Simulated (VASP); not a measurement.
**CsBr in VASP: one cell, several levels of theory**

Aim: gap, levels, forces and stress of CsBr (rocksalt), under -4.0 % equal strain in all directions at fixed geometry. Runs: PBE, r2SCAN. The results are then set beside those of the unnamed code for the same cell. This is a trial cell built on a prototype, not taken from a measured structure, and it needn't be the compound's ground state.

Code: VASP 6.6.1. PAW datasets, plane waves. Note: simulated data, non-magnetic, for a generated structure that need not be the stable one.

## (1) The structure to begin with

The cell comes from an earlier relaxation with r2SCAN in another program.

Space group Fm-3m (No. 225), cubic; conventional cell a = 7.019 Å, 43.23 Å³ an atom. Around Cs lie 6 Br at 3.51 Å; around Br lie 6 Cs at 3.51 Å.

As a file:

```cif
data_structure
_symmetry_space_group_name_H-M 'P 1'
_symmetry_Int_Tables_number 1
_cell_length_a 4.9633
_cell_length_b 4.9633
_cell_length_c 4.9633
_cell_angle_alpha 60.000
_cell_angle_beta 60.000
_cell_angle_gamma 60.000
_cell_volume 86.46
loop_
_atom_site_label
_atom_site_type_symbol
_atom_site_fract_x
_atom_site_fract_y
_atom_site_fract_z
_atom_site_occupancy
Cs1 Cs 0.00000 0.00000 0.00000 1
Br1 Br 0.50000 0.50000 0.50000 1
```

## (2) Single point with PBE

File INCAR:

```
ENCUT = 520.000000
SIGMA = 0.020000
EDIFF = 1.00e-07
GGA = PE
PREC = Accurate
IBRION = -1
ISIF = 2
ISMEAR = -1
NBANDS = 15
NELM = 120
NSW = 0
LASPH = .TRUE.
LCHARG = .FALSE.
LWAVE = .FALSE.
LREAL = .FALSE.
```

File KPOINTS:

```
KPOINTS created by Atomic Simulation Environment
0
Gamma
6 6 6
0 0 0
```

File KPOINTS_OPT:

```
special points
6
Reciprocal
0.0000000000 0.0000000000 0.0000000000 1
0.5000000000 0.0000000000 0.5000000000 1
0.6250000000 0.2500000000 0.6250000000 1
0.3750000000 0.3750000000 0.7500000000 1
0.5000000000 0.5000000000 0.5000000000 1
0.5000000000 0.2500000000 0.7500000000 1
```

File POSCAR:

```
Cs Br
 1.0000000000000000
     0.0000000000000000    3.5095860931999998    3.5095860931999998
     3.5095860931999998    0.0000000000000000    3.5095860931999998
     3.5095860931999998    3.5095860931999998    0.0000000000000000
 Cs  Br
   1   1
Cartesian
  0.0000000000000000  0.0000000000000000  0.0000000000000000
  3.5095860931999998  3.5095860931999998  3.5095860931999998
```

The run uses the recommended PBE PAW datasets (16 valence electrons a neutral cell).

The run is started by

```
$ mpirun -np 1 vasp_std
```

Standard output, without the iteration lines:

```text
POSCAR found type information on POSCAR CsBr
 POSCAR found :  2 types and       2 ions
 LDA part: xc-table for (Slater+PW92), standard interpolation
 POSCAR, INCAR and KPOINTS ok, starting setup
 FFT: planning ... GRIDC
 FFT: planning ... GRID_SOFT
 FFT: planning ... GRID
 WAVECAR not read
 entering main loop
 Start KPOINTS_OPT (optional k-point list driver)
k-point batch [1-6\6]
```

OSZICAR:

```text
N       E                     dE             d eps       ncg     rms          rms(c)
DAV:   1     0.935935891229E+02    0.93594E+02   -0.64593E+03   480   0.900E+02
DAV:   2     0.162383677192E+01   -0.91970E+02   -0.83155E+02   703   0.151E+02
DAV:   3    -0.618257876388E+01   -0.78064E+01   -0.77774E+01   620   0.499E+01
DAV:   4    -0.625418115929E+01   -0.71602E-01   -0.71589E-01   543   0.566E+00
DAV:   5    -0.625462210025E+01   -0.44094E-03   -0.44093E-03   648   0.461E-01    0.198E+00
DAV:   6    -0.601236981096E+01    0.24225E+00   -0.28282E-01   578   0.263E+00    0.114E+00
DAV:   7    -0.599431569022E+01    0.18054E-01   -0.15079E-01   592   0.184E+00    0.657E-01
DAV:   8    -0.600808631629E+01   -0.13771E-01   -0.14874E-02   487   0.742E-01    0.116E-01
DAV:   9    -0.600890046409E+01   -0.81415E-03   -0.18111E-03   606   0.228E-01    0.803E-02
DAV:  10    -0.600935421569E+01   -0.45375E-03   -0.57489E-04   480   0.132E-01    0.319E-02
DAV:  11    -0.600936686183E+01   -0.12646E-04   -0.64931E-05   571   0.445E-02    0.622E-03
DAV:  12    -0.600937267807E+01   -0.58162E-05   -0.10676E-05   508   0.218E-02    0.384E-03
DAV:  13    -0.600937270243E+01   -0.24357E-07   -0.98065E-07   627   0.468E-03
   1 F= -.60093727E+01 E0= -.60093727E+01  d E =-.645244E-11
       N       E                     dE             ncg
DAV:   1     0.551568354680E+03   -0.24651E+04      180
DAV:   2     0.134134555414E+02   -0.53815E+03      259
DAV:   3    -0.309151433649E+02   -0.44329E+02      243
DAV:   4    -0.313331985958E+02   -0.41806E+00      201
DAV:   5    -0.313358665258E+02   -0.26679E-02      243
DAV:   6    -0.313358952739E+02   -0.28748E-04      180
DAV:   7    -0.313358956890E+02   -0.41505E-06      250
DAV:   8    -0.313358956951E+02   -0.61567E-08      153
```

The lines after F= are the extra pass for the points of KPOINTS_OPT, at fixed density; their E is not a total energy.

From OUTCAR:

```text
k-points           NKPTS =     16   k-points in BZ     NKDIM =     16   number of bands    NBANDS=     15

   NELECT =      16.0000    total number of electrons

   dimension x,y,z NGX =    40 NGY =   40 NGZ =   40
   dimension x,y,z NGXF=    80 NGYF=   80 NGZF=   80

  energy-cutoff  :      520.00
  volume of cell :       86.46
      direct lattice vectors                 reciprocal lattice vectors
     0.000000000  3.509586093  3.509586093    -0.142466942  0.142466942  0.142466942
     3.509586093  0.000000000  3.509586093     0.142466942 -0.142466942  0.142466942
     3.509586093  3.509586093  0.000000000     0.142466942  0.142466942 -0.142466942

 k-points in reciprocal lattice and weights: KPOINTS created by Atomic Simulation Env
   0.00000000  0.00000000  0.00000000       0.005
   0.16666667  0.00000000  0.00000000       0.037
   0.33333333  0.00000000  0.00000000       0.037
   0.50000000  0.00000000  0.00000000       0.019
   0.16666667  0.16666667  0.00000000       0.028
   0.33333333  0.16666667  0.00000000       0.111
   0.50000000  0.16666667  0.00000000       0.111
  -0.33333333  0.16666667  0.00000000       0.111
[... 8 more k-points ...]

 E-fermi :  -0.6123

 k-point     1 :       0.0000    0.0000    0.0000
  band No.  band energies     occupation
      1     -20.2314      2.00000
      2     -13.2170      2.00000
      3      -6.9912      2.00000
      4      -6.9912      2.00000
      5      -6.9912      2.00000
      6      -1.0939      2.00000
      7      -1.0939      2.00000
      8      -1.0939      2.00000
      9       3.5701      0.00000
     10       5.4025      0.00000
     11       5.4025      0.00000
     12       5.4025      0.00000
     13       6.2620      0.00000
     14       6.2620      0.00000
     15       9.1383      0.00000

 k-point     2 :       0.1667    0.0000    0.0000
  band No.  band energies     occupation
      1     -20.2219      2.00000
      2     -13.2367      2.00000
      3      -7.0048      2.00000
      4      -6.9922      2.00000
      5      -6.9922      2.00000
      6      -1.3590      2.00000
      7      -1.2246      2.00000
      8      -1.2246      2.00000
      9       4.2225      0.00000
     10       5.3420      0.00000
     11       5.7274      0.00000
     12       5.7274      0.00000
     13       6.7414      0.00000
     14       6.7414      0.00000
     15      10.0697      0.00000

 k-point     3 :       0.3333    0.0000    0.0000
  band No.  band energies     occupation
      1     -20.2026      2.00000
      2     -13.2760      2.00000
      3      -7.0323      2.00000
      4      -6.9938      2.00000
      5      -6.9938      2.00000
      6      -1.7857      2.00000
      7      -1.4639      2.00000
      8      -1.4639      2.00000
      9       5.5448      0.00000
     10       5.5933      0.00000
     11       6.6236      0.00000
     12       6.6236      0.00000
     13       7.9415      0.00000
     14       7.9415      0.00000
     15      10.3955      0.00000

 k-point     4 :       0.5000    0.0000    0.0000
  band No.  band energies     occupation
      1     -20.1929      2.00000
      2     -13.2958      2.00000
      3      -7.0462      2.00000
      4      -6.9944      2.00000
      5      -6.9944      2.00000
      6      -1.9664      2.00000
      7      -1.5744      2.00000
      8      -1.5744      2.00000
      9       5.9523      0.00000
     10       6.1963      0.00000
     11       7.4322      0.00000
     12       7.4322      0.00000
     13       9.1130      0.00000
     14       9.1130      0.00000
     15       9.3834      0.00000

 k-point     5 :       0.1667    0.1667    0.0000
  band No.  band energies     occupation
      1     -20.2190      2.00000
      2     -13.2371      2.00000
      3      -7.0369      2.00000
      4      -7.0369      2.00000
      5      -6.9684      2.00000
      6      -1.5541      2.00000
      7      -1.1105      2.00000
      8      -1.1105      2.00000
      9       4.2505      0.00000
     10       4.8528      0.00000
     11       6.0978      0.00000
     12       6.0978      0.00000
     13       6.4695      0.00000
     14       7.3029      0.00000
     15      10.3143      0.00000

 k-point     6 :       0.3333    0.1667    0.0000
  band No.  band energies     occupation
      1     -20.2035      2.00000
      2     -13.2576      2.00000
      3      -7.0735      2.00000
      4      -7.0612      2.00000
      5      -7.0325      2.00000
      6      -1.7028      2.00000
      7      -1.2885      2.00000
      8      -1.2348      2.00000
      9       4.7823      0.00000
     10       5.1899      0.00000
     11       6.8321      0.00000
     12       6.9746      0.00000
     13       7.1341      0.00000
     14       8.2377      0.00000
     15      10.5355      0.00000

 k-point     7 :       0.5000    0.1667    0.0000
  band No.  band energies     occupation
      1     -20.1908      2.00000
      2     -13.2777      2.00000
      3      -7.1326      2.00000
      4      -7.0646      2.00000
      5      -7.0413      2.00000
      6      -1.7513      2.00000
      7      -1.4569      2.00000
      8      -1.4524      2.00000
      9       5.3822      0.00000
     10       6.1175      0.00000
     11       7.3781      0.00000
     12       7.6343      0.00000
     13       8.5771      0.00000
     14       8.5900      0.00000
     15       9.2163      0.00000

 k-point     8 :      -0.3333    0.1667    0.0000
  band No.  band energies     occupation
      1     -20.1938      2.00000
      2     -13.2772      2.00000
      3      -7.1550      2.00000
      4      -7.0307      2.00000
      5      -6.9964      2.00000
      6      -1.8304      2.00000
      7      -1.5530      2.00000
      8      -1.2793      2.00000
      9       5.6051      0.00000
     10       5.8338      0.00000
     11       6.8299      0.00000
     12       7.1160      0.00000
     13       8.3009      0.00000
     14       9.0041      0.00000
     15       9.5190      0.00000

 k-point     9 :      -0.1667    0.1667    0.0000
  band No.  band energies     occupation
      1     -20.2094      2.00000
      2     -13.2567      2.00000
      3      -7.0891      2.00000
      4      -6.9969      2.00000
      5      -6.9715      2.00000
      6      -1.6697      2.00000
      7      -1.4481      2.00000
      8      -1.1340      2.00000
      9       4.9138      0.00000
     10       5.2231      0.00000
     11       5.9881      0.00000
     12       6.6800      0.00000
     13       7.1302      0.00000
     14       7.7858      0.00000
     15      10.6269      0.00000

 k-point    10 :       0.3333    0.3333    0.0000
  band No.  band energies     occupation
      1     -20.1954      2.00000
      2     -13.2404      2.00000
      3      -7.2092      2.00000
      4      -7.1282      2.00000
      5      -7.1282      2.00000
      6      -1.5163      2.00000
      7      -1.1026      2.00000
      8      -1.1026      2.00000
      9       4.1363      0.00000
     10       5.3061      0.00000
     11       6.9696      0.00000
     12       7.8145      0.00000
     13       7.8145      0.00000
     14       8.4905      0.00000
     15       9.7443      0.00000

 k-point    11 :       0.5000    0.3333    0.0000
  band No.  band energies     occupation
      1     -20.1865      2.00000
      2     -13.2413      2.00000
      3      -7.3456      2.00000
      4      -7.1410      2.00000
      5      -7.1309      2.00000
      6      -1.3176      2.00000
      7      -1.2237      2.00000
      8      -1.2060      2.00000
      9       4.2991      0.00000
     10       6.1823      0.00000
     11       7.4177      0.00000
     12       7.5901      0.00000
     13       8.3036      0.00000
     14       8.3818      0.00000
     15       9.2590      0.00000

 k-point    12 :      -0.3333    0.3333    0.0000
  band No.  band energies     occupation
      1     -20.1857      2.00000
      2     -13.2597      2.00000
      3      -7.3190      2.00000
      4      -7.0953      2.00000
      5      -7.0664      2.00000
      6      -1.6213      2.00000
      7      -1.4266      2.00000
      8      -1.1486      2.00000
      9       5.1839      0.00000
     10       6.1740      0.00000
     11       6.9073      0.00000
     12       7.5773      0.00000
     13       8.1022      0.00000
     14       8.7157      0.00000
     15      10.3610      0.00000

[... the tables of k-points 13 to 16 left out ...]

  Total        1.3109564      1.3109564      1.3109564     -0.0000000      0.0000000      0.0000000
  in kB       24.2941174     24.2941174     24.2941174     -0.0000000      0.0000000      0.0000000
  external PRESSURE =      24.2941174 kB  Pullay stress =       0.0000000 kB

 POSITION                                       TOTAL-FORCE (eV/Angst)
 -----------------------------------------------------------------------------------
      0.00000      0.00000      0.00000         0.000000     -0.000000      0.000000
      3.50959      3.50959      3.50959        -0.000000      0.000000     -0.000000
 -----------------------------------------------------------------------------------
    total drift:                                0.000000     -0.000000      0.000000

  FREE ENERGIE OF THE ION-ELECTRON SYSTEM (eV)
  ---------------------------------------------------
  free  energy   TOTEN  =        -6.0093727024 eV

  energy  without entropy=       -6.0093727024  energy(sigma->0) =       -6.00937270
```

Hardware: 1 MPI rank of Intel Xeon 6975P-C, shared host.

The levels at the points of KPOINTS_OPT are read from vasprun.xml.

Band energies at the special points (eV, zero at the top of v, the last band that the electrons fill by count):

```csv
point,v−1,v,c,c+1
Γ,-0.01,-0.01,4.65,6.48
X,0.00,0.00,4.95,7.11
U,-0.23,-0.06,5.74,7.72
K,-0.23,-0.06,5.74,7.72
L,-0.49,-0.49,7.03,7.28
W,-0.05,-0.05,6.48,6.48
```

The PBE gap is 4.65 eV and indirect ((0.50, 0.50, 0.00) to Γ), with 4.66 eV as the least direct one. Pressure: 2.43 GPa; the forces vanish within 0.01 eV/Å.

(Part 1 of 2 ends here.)

Wall time of the runs with 2 atoms in the input: PBE single point, 12 s; r2SCAN single point, 47 s. They ran on one MPI rank of Intel Xeon 6975P-C. This isn't a like-for-like benchmark. The machines were shared with other jobs.
